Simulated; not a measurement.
# ZnSe, settings compared

Run with:

```bash
dft run input.yaml --threads 1 --pin off --max-ram 2560MiB --backend cpu --events-out ev --progress --plain --runs-dir out
```

Input:

```yaml
crystal:
  lattice:
    - [0.0, 2.802515, 2.802515]
    - [2.802515, 0.0, 2.802515]
    - [2.802515, 2.802515, 0.0]
  atoms:
    - { symbol: Zn, position: [0.0, 0.0, 0.0] }
    - { symbol: Se, position: [0.25, 0.25, 0.25] }
  symmetry: { tolerance: 0.0003 }
kpoints:
  mp_grid: { grid: [6, 6, 6], shift: [0, 0, 0] }
magnetization:
  spin_polarized: false
scf:
  occupations: { method: fermi_dirac }
hamiltonian:
  pseudopotentials: { kind: paw }
  xc: pbe
basis:
  ecutwfc: 420
output:
  forces: true
  stress: true
  eigenvalues: true
  write_density: true
  write_potential: true
  elf: true
  volumetric_format: npy
```

Origin of the cell: a known structure type with other elements, at an estimated volume, so it need not be a known compound.

The smearing width isn't typed, so it takes its default of 0.1 eV.

Output of this run (shortened):

```
Pseudopotentials: kind: paw
Pseudopotential: Zn, paw, valence charge 12, recommended cutoff 420 eV (normal), Zn.paw
Pseudopotential: Se, paw, valence charge 16, recommended cutoff 420 eV (normal), Se.paw
Functional definition: PBE
  exchange = pbe_x(kappa = kappa, mu = beta*pi^2/3)
  correlation = pbe_c(beta = beta)
Crystal: 2 atoms, lattice volume = 44.022 Å³
Basis set: ecut = 420 eV, 869 PW (Γ), exchange–correlation on 54×54×54 points (8 copies of the dense FFT grid, shifted against one another)
Bands: 18, of which v1, the nominal top of the filled ones, is band 14 counted from 1 (13 counted from 0)
Symmetry: 24 space group operations
Space group: F-43m (ITA 216), of the structure as read, at distance tolerance 1.1e-3 Å
k-points: 16 of 216 (time reversal used)
[… 4 lines left out …]
Initial density: superposition of atomic densities (neutral atoms: chi_scale 0, normalization atom), corrected by the library's trained network
Functional: x = pbe(κ = 0.804, μ = 0.219515), c = pbe(β = 0.066725)
SCF iter   1: F=—  HF=-8789.490653 eV  Δρ=6.30e-4  dr2=2.20e-4
SCF iter   2: F=—  HF=-8789.490570 eV  Δρ=3.18e-4  dr2=2.35e-5
SCF iter   3: F=—  HF=-8789.490588 eV  Δρ=1.37e-4  dr2=3.69e-6
SCF iter   4: F=—  HF=-8789.490589 eV  Δρ=6.41e-5  dr2=5.78e-7
SCF iter   5: F=—  HF=-8789.490591 eV  Δρ=2.16e-5  dr2=1.42e-7
SCF iter   6: F=-8789.490591 eV  HF=-8789.490591 eV  Δρ=4.11e-6  dr2=3.91e-9
SCF 1 converged in 6 iterations: F = -8789.490591 eV  dr2 = 3.91e-9
SCF converged after 6 iterations
Free energy (F): -8789.490591 eV
Harris-Foulkes:  -8789.490591 eV  (|F-HF|=1.17e-8)
Internal energy: -8789.490564 eV  (E = F + TS)
E sigma→0 (E₀):  -8789.490578 eV
Entropy (-TS):   -0.000027 eV (-0.013 meV/atom)
Fermi energy:    8.031904 eV
--- Per-component energies (eV) ---
  E_band       = -371.038612
  E_kinetic    = 251.005179
  E_local      = -4340.762145  (includes V_loc(G=0)·N_el)
  E_nonlocal   = 18.018784
  E_hartree    = 2014.472550
  E_xc         = -242.015490
  E_vxc        = -150.978525  (∫ρ·V_xc dr)
  E_paw        = -3738.891256  (= ΣΔE_a)
  E_vpaw       = -177.264968  (= ΣTr[D̂ρ^β])
  E_aug_tail   = -0.000947  (compensation charges beyond the density's cutoff)
  E_ewald      = -2751.317240
  E_smearing   = -0.000027  (= −TS)
  Σ components = -8789.490591   (vs F -8789.490591, Δ=0.00e0)
--- Forces (eV/Å), atoms counted from 1 ---
  atom   1  Zn     0.000000    -0.000000     0.000000
  atom   2  Se    -0.000000     0.000000     0.000000
  max |Σ_I F_I| component: 1.99e-16 eV/Å
--- Stress (GPa, compression-positive) ---
        4.496812       0.000000      -0.000000
       -0.000000       4.496812       0.000000
       -0.000000       0.000000       4.496812
  P = ⅓ Tr σ = 4.4968 GPa (44.968 kbar)
```

The same input was run again with these changes:

1. `scf.occupations.method` fermi_dirac → tetrahedron_uncorrected; `scf.algorithm` default → direct_min
2. `kpoints.mp_grid.grid` [6, 6, 6] → [2, 2, 2]
3. `crystal.symmetry` { tolerance: 0.0003 } → { detect: false }; `accuracy` default → medium; `scf.mixing.preconditioner` default → local_kerker
4. `scf.mixing.algorithm` default → msr1; `scf.mixing.beta` default → 0.5; `scf.mixing.ndim` default → 4; `hamiltonian.dispersion` default → d4

```
 run            end  SCF iterations  P (GPa)  max force component (eV/Å)  gap on mesh (eV)  moment (μB)  ΔE(σ→0) (meV/atom)
base      converged               6     4.50                       0.000              1.42            –                   0
   1  input refused               0        –                           –                 –            –                   –
   2      converged               7    10.73                       0.000              1.31            –              759.44
   3      converged               6     4.50                       0.000              1.42            –                0.00
   4      converged               7     1.97                       0.000              1.42            –                   –
```

Energies are compared only where functional, datasets, charge and starting cell are the same.

Not properties of the system: run 2 (too coarse or loose: `kpoints.mp_grid.grid` = [2, 2, 2]).

The base run took 1.7 s of wall time on 1 CPU thread(s) of a shared host, from the program's own first density.
